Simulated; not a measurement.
Level of theory: DFT PBE, scalar-relativistic, plane waves, PAW. The screen uses 420 eV, coarse Γ-centred meshes (up to 0.6 Å⁻¹ on the start cell), Gaussian smearing of 0.2 eV, tolerances of 0.08 eV/Å and 0.8 GPa and 16 steps at most, with the symmetry of each start kept. Magnetic atoms start with parallel moments. Energies are free energies per atom, good to about 0.1 eV/atom between metallic cells, end volumes are rough, and groups of ends are read at 0.1 Å.

Two unrelaxed guesses for Mg4FeO3:

A.

```xyz
8
Lattice="-2.9976 2.9976 2.9976 2.9976 -2.9976 2.9976 2.9976 2.9976 -2.9976" Properties=species:S:1:pos:R:3 pbc="T T T"
Mg    1.4988    1.4988    1.4988
Mg    1.4988    1.4988   -1.4988
Mg    1.4988   -1.4988    1.4988
Mg   -1.4988    1.4988    1.4988
Fe    0.0000    0.0000    0.0000
O     2.9976    0.0000    0.0000
O     0.0000    2.9976    0.0000
O     0.0000    0.0000    2.9976
```

B.

```xyz
8
Lattice="-2.9385 2.9385 2.9385 2.9385 -2.9385 2.9385 2.9385 2.9385 -2.9385" Properties=species:S:1:pos:R:3 pbc="T T T"
Mg   -1.0040    1.0040    1.0040
Mg    1.9345    1.9345    1.9345
Mg    1.0040    1.0040   -1.0040
Mg    1.0040   -1.0040    1.0040
Fe    0.0000    0.0000    0.0000
O     2.9385    0.0000    0.0000
O     0.0000    0.0000    2.9385
O     0.0000    2.9385    0.0000
```

**Question.** Which is lower as given, and which after relaxing?

**Answer.** As given, A is lower by 1.78 eV/atom. Relaxed, both fall into the same structure. A goes from Im-3m at 13.5 Å³/atom to Im-3m at 11.9 Å³/atom and gains 0.05 eV/atom. B goes from I-43m at 12.7 Å³/atom to Im-3m at 11.9 Å³/atom and gains 1.82 eV/atom. The closest pair in A goes from Mg–Fe and Mg–O at 2.60 Å to Mg–Fe and Mg–O at 2.49 Å. The closest pair in B goes from Mg–Fe at 1.74 Å to Mg–Fe and Mg–O at 2.49 Å. At the end, in A: Mg is surrounded by 2 Fe at 2.49 Å, 6 O at 2.49 Å and 6 Mg at 2.88 Å; Fe is surrounded by 8 Mg at 2.49 Å and 6 O at 2.88 Å; O has 8 Mg at 2.49 Å, 2 Fe at 2.88 Å and 4 O at 2.88 Å. The lowest end among all the guesses of this search lies 1.10 eV/atom under the better of the two.

No Hubbard U is applied to the 3d shell of Fe. Other magnetic orders may lie lower.

Of two of the runs behind this (PBE cell relaxation; inputs of 8 atoms), the shorter needed 32 s of wall time and the longer 79 s, on one thread of Intel Xeon Platinum 8259CL (Skylake/Cascade Lake). Launch command: `dft run input.yaml --threads 1 --pin off --max-ram 2560MiB --backend cpu --events-out ev --progress --plain --runs-dir out`. The hosts were shared, so the times are rough. The program was a development build.
